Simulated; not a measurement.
# ZrAs (zincblende): a single-point run

The task is a single-point run on ZrAs (zincblende). The structure is shown as the input types it.

Computed with an electronic-structure code (DFT r2SCAN, scalar-relativistic, plane waves, PAW, unless a step's input says otherwise).

1 further run of the same task is left out (it didn't finish).

## 1. Starting point

The structure is cubic, space group F-43m (No. 216). Conventional cell: a = 3.195 Å, b = 3.195 Å, c = 3.195 Å, α = 90.00°, β = 90.00°, γ = 90.00°. Zr (site symmetry -43m) is surrounded by 4 As at 1.38 Å. As (site symmetry -43m) is surrounded by 4 Zr at 1.38 Å.

Coordinates:

```cif
data_structure
_symmetry_space_group_name_H-M 'P 1'
_symmetry_Int_Tables_number 1
_cell_length_a 2.2591
_cell_length_b 2.2591
_cell_length_c 2.2591
_cell_angle_alpha 60.000
_cell_angle_beta 60.000
_cell_angle_gamma 60.000
_cell_volume 8.15
loop_
_atom_site_label
_atom_site_type_symbol
_atom_site_fract_x
_atom_site_fract_y
_atom_site_fract_z
_atom_site_occupancy
Zr1 Zr 0.00000 0.00000 0.00000 1
As1 As 0.25000 0.25000 0.25000 1
```

## 2. The calculation

The input, input.yaml:

```yaml
crystal:
  lattice:
    - [0.0, 1.59741801, 1.59741801]
    - [1.59741801, 0.0, 1.59741801]
    - [1.59741801, 1.59741801, 0.0]
  atoms:
    - { symbol: Zr, position: [0.0, 0.0, 0.0] }
    - { symbol: As, position: [0.25, 0.25, 0.25] }
basis:
  ecutwfc: 500
  ecutrho_ratio: 4
kpoints:
  mp_grid: { grid: [10, 10, 10] }
hamiltonian:
  xc: r2scan
scf:
  occupations: { method: gaussian, width: 0.05 }
  max_iter: 50
output:
  forces: true
  stress: true
```

The run is started by

```bash
dft run input.yaml --threads 2 --pin off --max-ram 2662MiB --backend cpu --events-out ev --progress --plain --runs-dir out
```

What happens when this is run?

The program finished normally. It gives a pressure of 6472 GPa, which is large; a structure far from rest gives such values too, whatever the setting.

The structure is shrunk by the factor 0.529 between bohr and ångström. The shortest distance in the input is 1.38 Å, between atoms 1 (Zr) and 2 (As).

The cure: give the lengths in the unit that the input reads.

Of two timed runs behind this (inputs of 2 atoms), the shorter took 2.8 s of wall time and the longer 6.5 s, on 2 threads of Arm Neoverse V2. Among them: r2SCAN single point, 6.5 s. The hosts were shared, and the program was a development build.
